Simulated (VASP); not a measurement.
# TiO: single point with LDA

TiO:

```
Ti O
1.0
     3.00943    0.00000    0.00000
    -1.50472    2.60625    0.00000
     0.00000    0.00000    2.93706
Ti O
1 1
Cartesian
  0.0000 0.0000 0.0000
  1.5047 0.8687 1.4685
```

The cell comes from a database or a generator and needn't be the stable form of this composition.

- Program: VASP 6.6.1
- Task: single point
- Functional: LDA
- Potentials or basis: VASP PAW LDA potentials, release 64 (Ti_sv, O)
- Cutoff: 520 eV
- k mesh: 7 × 7 × 6
- Occupations: gaussian, width 0.05 eV
- Spin: collinear spin, random start
- Starting moments: [-0.05, 0.0] μB

* Pressure: -38.2 GPa
* Band gap on the k mesh: none (metal or under the smearing width)
* Net moment: 0.00 μB per cell
* Valence electrons inside the program's atomic spheres: Ti 10.16; O 4.92

Stress tensor (GPa, compression positive):
```
-38.85   0.00   0.00
  0.00 -38.85   0.00
  0.00   0.00 -36.77
```

Levels at points of the mesh, in eV from the Fermi level:
Spin up:
| k point | band 6 | band 7 | band 8 | band 9 | band 10 | band 11 | band 12 | band 13 |
| --- | --- | --- | --- | --- | --- | --- | --- | --- |
| (0.00, 0.00, 0.00) | -5.11 | -5.11 | -4.81 | -2.45 | 0.39 | 1.26 | 1.26 | 1.51 |
| (0.00, 0.00, 0.50) | -8.32 | -4.80 | -4.80 | -0.04 | -0.04 | 0.71 | 1.31 | 1.31 |
Spin down:
```tsv
k point	band 6	band 7	band 8	band 9	band 10	band 11	band 12	band 13
(0.00, 0.00, 0.00)	-5.11	-5.11	-4.81	-2.45	0.39	1.26	1.26	1.51
(0.00, 0.00, 0.50)	-8.32	-4.80	-4.80	-0.04	-0.04	0.71	1.31	1.31
```

Wall time 12 s on 1 thread of Intel(R) Xeon(R) Platinum 8375C CPU @ 2.90GHz (Ice Lake), on a shared host, peak memory 0.14 GiB.

Caveat: the pressure on the cell as given is tens of GPa; semilocal functionals often make such compounds metallic where correlation or magnetic order opens a gap, which also shifts bond lengths.
